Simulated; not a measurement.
This input for LaPd3 (AuCu3-type structure) was spoiled on purpose:

```yaml
crystal:
  lattice:
    - [4.2297667824, 0.0, 0.0]
    - [0.0, 4.2297667824, 0.0]
    - [0.0, 0.0, 4.2297667824]
  atoms:
    - { symbol: La, position: [0.0, 0.0, 0.0] }
    - { symbol: Pd, position: [0.0, 0.5, 0.5] }
    - { symbol: Pd, position: [0.5, 0.5, 0.0] }
    - { symbol: Pd, position: [0.5, 0.0, 0.5] }
basis:
  ecutwfc: 420
  ecutrho_ratio: 4
kpoints:
  mp_grid: { grid: [0, 8, 8] }
hamiltonian:
  xc: pbe
scf:
  occupations: { method: gaussian, width: 0.05 }
  max_iter: 80
output:
  forces: true
  stress: true
```

Launched as:
```sh
dft run input.yaml --threads 2 --pin off --max-ram 2662MiB --backend cpu --events-out ev --progress --plain --runs-dir out
```

Problem. What is wrong with it?

Solution. A k-mesh with a zero. Against the sound input: kpoints.mp_grid.grid: [8, 8, 8] → [0, 8, 8] (the cap on iterations is only a precaution).

What the program printed:

```
Error: invalid value for `kpoints.mp_grid.grid`: each dimension must be in 1..=255
```

The input was refused before any iteration. It ran for 0.07 s on 2 threads of Arm Neoverse N1, on a shared host, peak memory 0.08 GiB. The run before the change (PBE, 420 eV, 8×8×8 mesh) gave:

```tsv
run	P (GPa)	gap on the mesh (eV)	cell moment (μB)	largest force component (eV/Å)
sound	0.0	metal	–	0.000
```

The start was a prototype's sites filled with these elements; the Crystallography Open Database holds the compound in this structure.
